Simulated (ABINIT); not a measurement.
Runs of ABINIT 10.8.3 (patched build) on Al2Cl. Symmetry: Fm-3m, No. 225, cubic system. The conventional cell has a = 5.925 Å, b = 5.925 Å, c = 5.925 Å, α = 90.00°, β = 90.00°, γ = 90.00°. Al (site symmetry -43m) is surrounded by 4 Cl at 2.57 Å. Cl (site symmetry m-3m) has 8 Al at 2.57 Å as nearest neighbours. The cell was built by a generator and needn't be a form met in nature.

```csv
task,level,potentials or basis,cell,k mesh,cutoff (eV),cell freedom (optcell),optimiser (ionmov),cutoff smearing ecutsm (Ha),force stop (Ha/bohr),bands in the sums,gap on the mesh (eV),pressure (GPa)
single point,LDA-PZ,PseudoDojo NC SR LDA v0.4 stringent,as given,6 × 6 × 6,762,-,-,-,-,-,none,16.5
single point,PBEsol,PseudoDojo NC SR PBEsol v0.4.1 standard,as given,6 × 6 × 6,789,-,-,-,-,-,none,17.7
relaxation of cell and atoms,LDA,PseudoDojo NC SR LDA v0.4 stringent,relaxed,6 × 6 × 6,762,2,2,0.5,2e-05,-,none,0.0
optical spectrum,PBEsol,PseudoDojo NC SR PBEsol v0.4.1 standard,as given,"6 × 6 × 6, with 4 shifts",789,-,-,-,-,14,-,(a)
positron lifetime,PBEsol,JTH PAW PBE v2.0,as given,6 × 6 × 6,517,-,-,-,-,-,none,17.9
```

Alike in all rows: no spin polarisation; smearing fermi-dirac 0.05 eV.

Q: Fill in the values left out.

A: (a) 17.1.

Caveats: so large a pressure means that the cell lies far from this level's equilibrium, or that cutoff or potentials fall short (some runs); an odd number of electrons without spin polarisation forces a metal (some runs); a magnetic or distorted state may lie lower (some runs); the intraband (Drude) term is left out (some runs); spectra need much finer meshes, so this one isn't converged (some runs); the PAW basis is incomplete for the positron (some runs).

A k mesh can miss the band edges.

A gap of «none» marks a metal or a gap under the smearing width.

Not every run made on this cell is shown here.

Cost: 5 timed runs behind this (inputs of 3 atoms) took 11 s to 1.8 min of wall time each (median 14 s), on one thread of Arm Neoverse V1. For example: LDA-PZ single point, 14 s; PBEsol single point, 14 s; LDA cell relaxation, 78 s. This isn't a like-for-like benchmark. The hosts were shared with other jobs, which can slow a run.
